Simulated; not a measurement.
**Phonon dispersion of AlNi$_{2}$**

Computed with DFT PBE, scalar-relativistic, plane waves, PAW. Settings: 420 eV plane-wave cutoff, Γ-centred 10×10×10 mesh, Fermi-Dirac smearing of 0.15 eV. No spin polarisation. Phonons by linear response, acoustic sum rule imposed.

Equilibrium structure at this level:
```
CELL_PARAMETERS angstrom
3.86869 -2.18404 0.00000
3.86869 2.18404 0.00000
0.00000 0.00000 4.16355
ATOMIC_POSITIONS crystal
Al 0.19603 0.80397 0.25000
Al 0.80397 0.19603 0.75000
Ni 0.51031 0.15387 0.25000
Ni 0.84613 0.48969 0.25000
Ni 0.15387 0.51031 0.75000
Ni 0.48969 0.84613 0.75000
```

The cell was found from a structure generator's guess, not taken from experiment. In a metal, frequencies and elastic constants depend on the k mesh and the smearing, soft modes and shear constants most. The q mesh is coarse, so values between its points are rough.

Force constants from linear response on a 2×2×2 q mesh.

Question: Is the structure dynamically stable on the q mesh?

Answer: Yes, on this mesh: no mode is imaginary.

Question: Give the frequencies (cm⁻¹) at the zone-boundary points of high symmetry (interpolated where a point lies off the q mesh).

Answer:
```
 point                   q                                                              frequencies
     Y   0.500 0.500 0.000   97 113 141 142 142 149 151 184 205 212 218 232 276 287 288 289 344 360
    F0   0.330 0.670 0.000   86 115 119 122 128 157 170 194 203 212 221 228 285 285 287 309 333 356
DELTA0  -0.330 0.330 0.000   86 115 119 122 128 157 170 194 203 212 221 228 285 285 287 309 333 356
     Z   0.000 0.000 0.500  106 106 109 109 152 152 162 162 215 215 217 217 282 282 314 314 347 347
    B0  -0.330 0.330 0.500  130 130 157 157 160 160 169 169 184 184 212 212 277 277 309 309 352 352
    G0   0.330 0.670 0.500  130 130 157 157 160 160 169 169 184 184 212 212 277 277 309 309 352 352
     T   0.500 0.500 0.500  124 124 151 151 156 156 189 189 193 193 197 197 288 288 300 300 352 352
     S   0.000 0.500 0.000  102 105 109 122 145 176 182 186 186 201 210 216 281 288 295 322 328 356
     R   0.000 0.500 0.500  134 134 155 155 160 160 164 164 188 188 215 215 266 266 314 314 352 352
```

Run time: the PBE phonon run behind this needed 25 min (wall time) on 4 threads of Arm Neoverse V1, with a peak memory of 2.9 GiB. The command was `dft run input.yaml --threads 4 --pin off --max-ram 8192MiB --backend cpu --events-out ev --progress --plain --runs-dir out`. The host was shared, so the time is rough. The program was a development build.
